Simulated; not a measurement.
# VInO₄, a known structure type with other elements, at an estimated volume

```
In O V
1.0
     2.95904    4.36204    0.00000
     2.95904   -4.36204    0.00000
     0.00000    0.00000   -6.35280
In O V
2 8 2
Cartesian
  0.0000 0.0000 0.0000
  0.0000 0.0000 -3.1764
  2.9590 -2.2595 -6.1876
  2.9590 2.2595 -3.0112
  2.9590 2.2595 -0.1652
  2.9590 -2.2595 -3.3416
  4.4445 -0.2181 -4.7646
  1.4736 0.2181 -1.5882
  4.4445 0.2181 -1.5882
  1.4736 -0.2181 -4.7646
  2.9590 -1.2650 -4.7646
  2.9590 1.2650 -1.5882
```

The numbers come from plane-wave PAW DFT: r2SCAN, no spin polarisation, 500 eV, 5×5×4 Γ-centred k points, fermi-dirac occupations (width 0.1 eV). Nothing was relaxed.

Is there a gap, and of what kind?

The gap is 3.10 eV, direct at the points sampled. A semilocal functional usually gives too small a gap.

Is it stable against the elements?

-2.22 eV an atom against the elements' usual phases (free molecules for gases, crystals otherwise, with no correction for O₂ or N₂), so it is bound against them; other compounds may still compete. Relaxing would lower it.

What do density and ELF say about some of the short contacts?

O–V at 1.74 Å: least valence density 1.31 e/Å³ and ELF 0.37 there. In–O at 2.11 Å: least valence density 0.55 e/Å³ and ELF 0.15 there. Both are smooth PAW fields, read partly inside the augmentation spheres.

What is the character of the valence top and the conduction bottom?

Within 0.7 eV of the edges, the states project mainly on O p (94 %) below the gap and on V d (69 %) and O p (25 %) above it.

Is the cell too large or too small?

The pressure is -8.0 GPa (compression positive), so with the atoms held at these fractions the cell would first shrink; the forces are large, so a full relaxation may end otherwise.

Which atom feels the largest force, and which way?

The largest is on O5 (and as large on other atoms): 2.87 eV/Å, components (0.00, -1.68, -2.33). It makes 1° with the line to a nearest neighbour, V12 at 1.74 Å, pointing towards it.

Give the Bader charges.

Bader charges in e: V +2.27, In +2.05, O -1.16 to -1.00. In the mean V gives up most and O takes most.

Origin: a known structure type with other elements, at an estimated volume, so it need not be a known compound. Caveats: no spin polarisation, so a magnetic state may lie lower; atoms or cell far from equilibrium.

Run time: the run behind this (12 atoms in its input) took 2.3 min of wall time on one thread (processor not recorded). The program was a development build.
